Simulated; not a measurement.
**Two states of Rb₄Li₂AsO₈**

```
CELL_PARAMETERS angstrom
5.95993 0.03301 0.01964
2.94676 -5.86127 0.00437
-0.02674 -0.00738 -8.15284
ATOMIC_POSITIONS crystal
Rb 0.39771 0.20004 0.99516
Rb 0.58337 0.79473 0.49247
As 0.31278 0.36774 0.55690
O 0.17560 0.68010 0.50956
O 0.81573 0.30747 0.04113
Rb 0.93257 0.12334 0.33909
Rb 0.02893 0.91216 0.84676
O 0.35531 0.27441 0.33505
O 0.64834 0.71417 0.87137
Li 0.78773 0.43139 0.77604
Li 0.22570 0.55847 0.26639
O 0.14000 0.27066 0.66472
O 0.87581 0.69860 0.14729
O 0.58290 0.27114 0.65210
O 0.39942 0.73493 0.16356
```

Method: PBE; PAW, plane waves to 420 eV, 4×3×3 Γ-centred mesh, fermi-dirac occupations (width 0.1 eV), atoms fixed. The cell carries a charge of +1 e on a uniform background.

State A: O5 up, O9 up, O13 up, O15 up (collinear spin). State B: no moments (collinear spin).

Question: Compare the two self-consistent states.

Answer: State A is lower by 160.5 meV an atom at zero smearing; in free energy at this smearing B lies +142.1 meV an atom from A.

```tsv
state	free energy (meV/atom)	largest moment in a small sphere (μB)	net moment (μB/cell)	gap on mesh (eV)	pressure (GPa)	largest force (eV/Å)
A	0.0	1.33	5.93	0.06 (under the smearing)	n/a	4.39
B	142.1	0.00	0.00	metal	n/a	4.23
```

Origin: a cell with a point defect, so it need not be a known compound. Caveats: the k mesh is coarse if the cell is a metal; atoms or cell far from equilibrium; charged cell with a uniform background; the input typed no starting moments; the Fermi level lies in a narrow band between gaps, which spin or distortion may split.

Run times: of two timed runs behind this (inputs of 15 atoms), the shorter needed 64 s of wall time and the longer 79 s, on 2 threads (processor not recorded). The program was a development build.
